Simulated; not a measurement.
Runs of the program on C. The structure is tetragonal, space group P4/mmm (No. 123). Conventional cell: a = 4.255 Å, b = 4.255 Å, c = 1.282 Å, α = 90.00°, β = 90.00°, γ = 90.00°. C (site symmetry 4/mmm) has 2 C at 1.28 Å as nearest neighbours. The cell was built by a generator and needn't be a form met in nature.

| task | level | cell | k mesh | points for each segment of the path | mesh quality | gap on the mesh (eV) | pressure (GPa) | relaxed volume (Å³/atom) |
| --- | --- | --- | --- | --- | --- | --- | --- | --- |
| relaxation of cell and atoms | PBE+D3(BJ) | relaxed | 6 × 6 × 20 | - | not flagged | none | 0.0 | 13.75 |
| single point | PBE | as given | 6 × 6 × 20 | - | not flagged | none | 0.2 | - |
| band structure | PBE | as given | 4 × 4 × 11 | 14 | coarse | none | 0.6 | - |
| relaxation of cell and atoms | PBE+D3(BJ)-ATM | relaxed | 6 × 6 × 20 | - | not flagged | none | 0.0 | (a) |

Alike in all rows: potentials or basis built-in PAW; no spin polarisation; cutoff (eV) 420; smearing fermi-dirac 0.05 eV.

**Question.** Estimate the missing entries.

**Answer.** (a) 13.84.

Caveats: some runs use coarse meshes; the volume moved by over 15 % (some runs); the plane-wave basis is chosen anew once the cell has moved, so the energies of steps on either side of that aren't comparable (some runs); pairwise dispersion overbinds metals, which lowers pressure and volume (some runs).

A gap of «none» marks a metal or a gap under the smearing width.

Timing: 4 timed runs behind this took 0.75 to 13 s of wall time each, on 1 to 2 threads of Arm Neoverse V1 or Intel Xeon at 2.3 GHz. Among them: PBE band structure, 0.75 s on 2 threads; PBE single point, 0.93 s on one thread; PBE+D3(BJ) cell relaxation, 11 s on 2 threads. The times give a sense of scale, and aren't a controlled comparison. The hosts were shared, so the times are rough. The program was a development build.
